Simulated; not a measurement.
NaW2: from a trial structure to a relaxed crystal

All numbers below come from DFT PBE, scalar-relativistic, plane waves, PAW. Cutoff 420 eV, Γ-centred k mesh, Gaussian smearing, no spin polarisation in the final step.

NaW2 was placed on the sites of a reported ThCu2 cell (P6/mmm, No. 191), with Na in place of Th, W in place of Cu, at a guessed volume.

```xyz
3
Lattice="4.2148 0.0000 0.0000 -2.1074 3.6501 0.0000 0.0000 0.0000 3.3275" Properties=species:S:1:pos:R:3 pbc="T T T"
Na    0.0000    0.0000    0.0000
W     0.0000    2.4334    1.6637
W     2.1074    1.2167    1.6637
```

Cell and atoms relax at zero pressure; the relaxation can't lower the symmetry of the start. After a coarse first stage the cell is made exact in the group found at 0.06 Å.

Formation energies are uncorrected and refer to the elements' standard structures at the same level.

(1) Which crystal results?

(2) What are its volume, energy, density and gap?

Results:

(1) It keeps P6/mmm (No. 191), but not the shape of the type it started on. Conventional cell: a = 4.742 Å, c = 2.683 Å. Na has 2 Na at 2.68 Å and 12 W at 3.05 Å; W is coordinated by 5 W at 2.68–2.74 Å and 6 Na at 3.05 Å.

Space group P6/mmm (No. 191). a = 4.742 Å, b = 4.742 Å, c = 2.683 Å, α = 90.00°, β = 90.00°, γ = 120.00°
| atom | site | symmetry | x | y | z |
| --- | --- | --- | --- | --- | --- |
| Na | 1a | 6/mmm | 0.0000 | 0.0000 | 0.0000 |
| W | 2d | -6m2 | 0.3333 | 0.6667 | 0.5000 |

(2) The volume per atom is 17.42 Å³, the density is 12.41 g/cm³ and the energy over the elements is 1.09 eV/atom. The gap on the 12×12×18 mesh is 0 eV (a metal).

The final run used a 12×12×18 mesh on its 3-atom cell and 0.10 eV smearing. The k mesh leaves about 4 meV/atom of noise in metals. Spin–orbit coupling is left out. A structure relaxed within its symmetry needn't be a true minimum. The steps took of the order of 60 core-seconds in all.

Cost: 3 runs of about 1 core-minutes in all, on Intel Xeon 6975P-C (Granite Rapids) (shared hosts).